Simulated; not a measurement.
# LuPO4 (scheelite): equation of state

An exercise on one series of results from a longer session: the logs are not shown, and one member is left open.

Computed with an electronic-structure code (DFT r²SCAN, scalar-relativistic, plane waves, PAW, unless a step's input says otherwise).

2 further runs of the same task are left out: 2 that didn't finish.

**The structure to begin with**

It takes space group I4_1/a (No. 88, tetragonal). The conventional cell has a = 4.763 Å, b = 4.763 Å, c = 11.004 Å, α = 90.00°, β = 90.00°, γ = 90.00°. P (site symmetry -4) has 4 O at 1.55 Å as nearest neighbours. Around Lu (site symmetry -4) lie 8 O at 2.30 to 2.37 Å. O (site symmetry 1) is surrounded by 1 P at 1.55 Å.

As a file:

```xyz
12
Lattice="-2.3815 2.3815 5.5022 2.3815 -2.3815 5.5022 2.3815 2.3815 -5.5022" Properties=species:S:1:pos:R:3 pbc="T T T"
P     2.3815    0.0000    2.7511
P     0.0000    0.0000    5.5022
Lu    0.0000    2.3815    2.7511
Lu    0.0000    0.0000    0.0000
O     2.9982   -1.1598    3.5700
O     1.7648    1.1598    3.5700
O     1.1598    0.6167    6.3210
O     1.2217    1.7648    0.8189
O    -0.6167    1.1598    4.6833
O     2.9982    1.2217   -0.8189
O     1.2217   -0.6167    1.9322
O     3.5413    0.6167    1.9322
```

An earlier run at r²SCAN left this cell at 10.402 Å³/atom and -0.04 GPa (6×6×6 mesh).

Volume factors to run: 0.980, 1.020, 0.960, 1.040, 1.070.

The first run:

input.yaml

```yaml
crystal:
  lattice:
    - [-2.3655270881, 2.3655270881, 5.4652573778]
    - [2.3655270881, -2.3655270881, 5.4652573778]
    - [2.3655270881, 2.3655270881, -5.4652573778]
  atoms:
    - { symbol: P, position: [0.25, 0.75, 0.5] }
    - { symbol: P, position: [0.5, 0.5, 0.0] }
    - { symbol: Lu, position: [0.75, 0.25, 0.5] }
    - { symbol: Lu, position: [0.0, 0.0, 0.0] }
    - { symbol: O, position: [0.0809111491, 0.9538881259, 0.3859748159] }
    - { symbol: O, position: [0.56791331, 0.6949363332, 0.6140251841] }
    - { symbol: O, position: [0.7038881259, 0.81791331, 0.3729769768] }
    - { symbol: O, position: [0.4449363332, 0.3309111491, 0.6270230232] }
    - { symbol: O, position: [0.6690888509, 0.2961118741, 0.1140251841] }
    - { symbol: O, position: [0.18208669, 0.5550636668, 0.8859748159] }
    - { symbol: O, position: [0.0461118741, 0.43208669, 0.1270230232] }
    - { symbol: O, position: [0.3050636668, 0.9190888509, 0.8729769768] }
basis:
  ecutwfc: 500
  ecutrho_ratio: 4
kpoints:
  mp_grid: { grid: [6, 6, 6] }
hamiltonian:
  xc: r2scan
scf:
  occupations: { method: gaussian, width: 0.05 }
output:
  forces: true
  stress: true
  eigenvalues: true
relax:
  f_tol: 0.01
  max_steps: 40
  cell: { stress_tol: 0.1, fix: [volume] }
```

Started as:

```
> dft run input.yaml --threads 4 --pin off --max-ram 8192MiB --backend cpu --events-out ev --progress --plain --runs-dir out
```

Steps of the session up to this table: Volume × 0.980; Scaling the volume by 1.020; Scaling the volume by 0.960; Scaling the volume by 1.040; At 1.070 of the relaxed volume.

One of the session's tables, all rows but one given; the rest of the session is left out.

It belongs to the step «The fit». 

| volume (Å³/atom) | energy (meV/atom) | pressure (GPa) | gap (eV) |
| --- | --- | --- | --- |
| 9.986 | 10.05 | 8.11 | 6.77 |
| 10.194 | ? | ? | ? |
| 10.402 | 0.00 | -0.04 | 6.59 |
| 10.610 | 2.30 | -3.41 | 6.49 |
| 10.818 | 8.72 | -6.40 | 6.40 |
| 11.130 | 24.96 | -10.13 | 6.27 |

Estimate the missing values for volume (Å³/atom) = 10.194.

Worked estimate for «energy (meV/atom)». A straight line through the neighbours (9.986, 10.05) and (10.402, 0.00) gives 10.05 + (0.00 − 10.05) × (10.194 − 9.986) / (10.402 − 9.986) = 5.02; a parabola fitted to 3 rows on both sides gives 2.58.

As computed: energy (meV/atom): 2.38; pressure (GPa): 3.80; gap (eV): 6.68. In «energy (meV/atom)» the line misses by +2.64 and the parabola by +0.20.

Wall times with 12 atoms in the input, where recorded: r2SCAN single point, 50 s; r2SCAN fixed-volume relaxation (5 runs), 40 to 75 s each. They ran on 4 threads of Arm Neoverse V2. The times give a sense of scale, and aren't a controlled comparison. The hosts were shared, so the times are rough. The program was a development build.
